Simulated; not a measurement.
## Structure optimisation: gallium, bcc

These are results of an electronic-structure code, DFT, LDA (PW92), plane waves (420 eV) with PAW, scalar-relativistic, not measurements. (PAW data from PBE, frozen cores regenerated.)

k-point mesh 13×13×13, Fermi-Dirac smearing 0.1 eV, no spin polarisation. Cell and atoms relax.

Starting structure:

```
CELL_PARAMETERS angstrom
-1.69835 1.69835 1.69835
1.69835 -1.69835 1.69835
1.69835 1.69835 -1.69835
ATOMIC_POSITIONS crystal
Ga 0.00000 0.00000 0.00000
```

Q: What cell does the relaxation end in?

A: Im-3m with a = 3.264 Å; 17.38 Å³ per atom against 19.59 at the start (-11.3 %).

Q: How much energy does the relaxation gain?

A: 45.2 meV per atom.

Time and hardware: the run behind this took 2.2 s (wall time) on 2 threads of Arm Neoverse V1. The host was shared with other jobs. The program was a development build.
